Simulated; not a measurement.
input.yaml

```yaml
crystal:
  lattice:
    - [-3.2535034935, 2.8506432264, 1.3525486938]
    - [2.8506432264, -3.2535034935, 1.3525486938]
    - [2.3641658194, 2.3641658194, -2.0903880108]
  atoms:
    - { symbol: Al, position: [0.9895142962, 0.0104857038, 0.0] }
    - { symbol: Al, position: [0.7604857038, 0.2395142962, 0.5] }
hamiltonian:
  xc: lda
  pseudopotentials:
    kind: paw_fr
    paw:
      Al: "pseudopotentials/Al.paw"
basis:
  ecutwfc: 420
  fft_grid_basis: typed
kpoints:
  mp_grid: { grid: [16, 16, 11], shift: [0, 0, 0] }
magnetization:
  noncollinear: true
  spin_orbit: true
scf:
  occupations: { method: fermi_dirac, width: 0.1 }
output:
  write_density: true
  write_potential: true
  elf: true
  volumetric_format: npy
```

Terminal output

```
Warning: the record states the generating functional pbe (its physics header spells it `PBE`), which answers neither for hamiltonian.xc's functional nor for the lda family's — results may be inconsistent (PPs are generated against a specific XC)
Engine: dft, aarch64-unknown-linux-gnu
Pseudopotentials: kind: paw_fr
Pseudopotential: Al, paw_fr, valence charge 3, recommended cutoff 420 eV (normal) 
Functional definition: SPW92
  exchange = slater_x
  correlation = pw_c
non-collinear run that drives no moment, with spin-orbit: no starting moment large enough to seed its density (crystal.atoms[].spin), no starting occupations that ask for one, no magnetisation constraint and no magnetic field, so the semilocal B_xc is pinned to zero
Crystal: 2 atoms, lattice volume = 33.897 Å³
Basis set: ecut = 420 eV, 671 PW (Γ)
Bands: 14, of which v1, the nominal top of the filled ones, is band 6 counted from 1 (5 counted from 0)
Symmetry: 4 space group operations + 4 with time reversal
Magnetic group: BNS 15.86 (UNI 93), of the structure as read, at distance tolerance 3.2e-5 Å
k-points: 753 of 2816
Projection manifold: j_resolved (fully-relativistic pseudo-atomic orbitals)
Non-local potential: Al, projectors of the file, l = 0: 2, l = 1: 4, l = 2: 2
PAW form: soft (Blöchl's): semilocal exchange-correlation on the pseudo side does not see the compensation charge
PAW frozen core: Al, regenerated for the run's functional, and the local potential with it (the file was generated under x = pbe(κ = 0.804, μ = 0.2195149727645171), c = pbe(β = 0.06672455060314922))
PAW one-centre angular grid: Al, 110 points (default); XC on 64 Gauss nodes
Initial density: superposition of atomic densities (chi_scale 0.1, normalization cell)
Initial wavefunctions: pseudopotential atomic-orbital guess
Functional: x = slater, c = lda
SCF iter   1: F=—  HF=-1025.689266 eV  |F-HF|=—  |Δ(HF+E_count)|=         —  Δρ=2.12e-2  dr2=1.65e-1  dr2_m=0.00e0 (ungated)  ethr=3.10e-3  |M|=0.00e0 ∫|m|=0.00e0 μB  |m|>n=0.0e0 m-floor=0.0e0 τ_xc=0.0e0  β_m=0.30  ⟨swp⟩=6.4  Hψ=49468  notcnv=0  defer=142
SCF iter   2: F=—  HF=-1025.647401 eV  |F-HF|=—  |Δ(HF+E_count)|=   4.19e-2  Δρ=1.66e-2  dr2=1.02e-1  dr2_m=0.00e0 (ungated)  ethr=2.74e-3  |M|=0.00e0 ∫|m|=0.00e0 μB  |m|>n=0.0e0 m-floor=0.0e0 τ_xc=0.0e0  β_m=0.65  ⟨swp⟩=1.0  Hψ=8285  notcnv=0  defer=180
SCF iter   3: F=—  HF=-1025.591627 eV  |F-HF|=—  |Δ(HF+E_count)|=   5.58e-2  Δρ=9.58e-4  dr2=7.58e-4  dr2_m=0.00e0 (ungated)  ethr=1.69e-3  |M|=0.00e0 ∫|m|=0.00e0 μB  |m|>n=0.0e0 m-floor=0.0e0 τ_xc=0.0e0  β_m=0.73  ⟨swp⟩=2.1  Hψ=6708  notcnv=0  defer=248
SCF iter   4: F=—  HF=-1025.591412 eV  |F-HF|=—  |Δ(HF+E_count)|=   2.16e-4  Δρ=6.03e-4  dr2=4.84e-4  dr2_m=0.00e0 (ungated)  ethr=1.26e-5  |M|=0.00e0 ∫|m|=0.00e0 μB  |m|>n=0.0e0 m-floor=0.0e0 τ_xc=0.0e0  β_m=0.61  ⟨swp⟩=2.1  Hψ=6464  notcnv=0  defer=320
SCF iter   5: F=—  HF=-1025.591256 eV  |F-HF|=—  |Δ(HF+E_count)|=   1.56e-4  Δρ=9.29e-5  dr2=7.06e-6  dr2_m=0.00e0 (ungated)  ethr=8.07e-6  |M|=0.00e0 ∫|m|=0.00e0 μB  |m|>n=0.0e0 m-floor=0.0e0 τ_xc=0.0e0  β_m=0.78  ⟨swp⟩=1.8  Hψ=6084  notcnv=0  defer=320
SCF iter   6: F=—  HF=-1025.591253 eV  |F-HF|=—  |Δ(HF+E_count)|=   2.21e-6  Δρ=7.77e-6  dr2=2.66e-8  dr2_m=0.00e0 (ungated)  ethr=1.67e-9  |M|=0.00e0 ∫|m|=0.00e0 μB  |m|>n=0.0e0 m-floor=0.0e0 τ_xc=0.0e0  β_m=0.84  ⟨swp⟩=4.5  Hψ=26734  notcnv=0
SCF iter   7: F=-1025.591253 eV  HF=-1025.591253 eV  |F-HF|=1.82e-12  |Δ(HF+E_count)|=   3.67e-9  Δρ=4.58e-7  dr2=4.87e-11  dr2_m=0.00e0 (ungated)  ethr=4.44e-10  |M|=0.00e0 ∫|m|=0.00e0 μB  |m|>n=0.0e0 m-floor=0.0e0 τ_xc=0.0e0  ⟨swp⟩=1.0  Hψ=14016  notcnv=0
SCF 1 converged in 7 iterations: F = -1025.591253 eV  dr2 = 4.87e-11
SCF converged after 7 iterations
Magnetization: |M| = 0.0000 μB,  M = (+0.0000, +0.0000, +0.0000) μB
Absolute magnetization: 0.0000 μB (∫|m|)
  site 0: m = (+0.0000, +0.0000, +0.0000) μB, |m| = 0.0000 μB  (R = 1.13 Å)
  site 1: m = (+0.0000, +0.0000, +0.0000) μB, |m| = 0.0000 μB  (R = 1.13 Å)
Free energy (F): -1025.591253 eV
Harris-Foulkes:  -1025.591253 eV  (|F-HF|=1.82e-12)
Internal energy: -1025.562821 eV  (E = F + TS)
E sigma→0 (E₀):  -1025.577037 eV
Entropy (-TS):   -0.028433 eV (-14.216 meV/atom)
Fermi energy:    7.386209 eV
--- Per-component energies (eV) ---
  E_band       = 18.171469
  E_kinetic    = 45.705885
  E_local      = 15.014384  (includes V_loc(G=0)·N_el)
  E_nonlocal   = 22.434409
  E_hartree    = 0.778450
  E_xc         = -78.557359
  E_vxc        = -58.417510  (∫ρ·V_xc dr)
  E_paw        = -886.678886  (= ΣΔE_a)
  E_vpaw       = -8.122588  (= ΣTr[D̂ρ^β])
  E_aug_tail   = -0.000008  (compensation charges beyond the density's cutoff)
  E_ewald      = -144.371198
  E_core_change = 0.111502  (= ΣΔE_core)
  E_smearing   = -0.028433  (= −TS)
  E_closure    = 0.000000  (closes the sum)
  Σ components = -1025.591253   (vs F -1025.591253, Δ=0.00e0)
--- Band table (eV; the first three rows and the last of 753) ---
  k-point 0: bands = ["-3.5429", "-3.5429", "3.8494", "3.8494", "4.6744", "4.6744", "13.2688", "13.2688", "13.5118", "13.5118", "15.4783", "15.4783", "16.6897", "16.6897"]
  k-point 1: bands = ["-3.3919", "-3.3919", "3.9880", "3.9880", "4.8222", "4.8222", "10.7296", "10.7296", "15.5951", "15.5951", "15.7977", "15.7977", "16.3982", "16.3982"]
  k-point 2: bands = ["-2.9400", "-2.9400", "4.4040", "4.4040", "5.2622", "5.2622", "8.1714", "8.1714", "15.0801", "15.0801", "15.1268", "15.1268", "15.9822", "15.9822"]
  k-point 752: bands = ["1.6532", "1.6532", "2.6256", "2.6256", "3.2402", "3.2402", "4.2163", "4.2163", "16.3528", "16.3528", "16.3549", "16.3549", "17.4549", "17.4549"]
```

Run time: the run behind this (2 atoms in its input) needed 41 s on 2 threads (processor not recorded). The program was a development build.
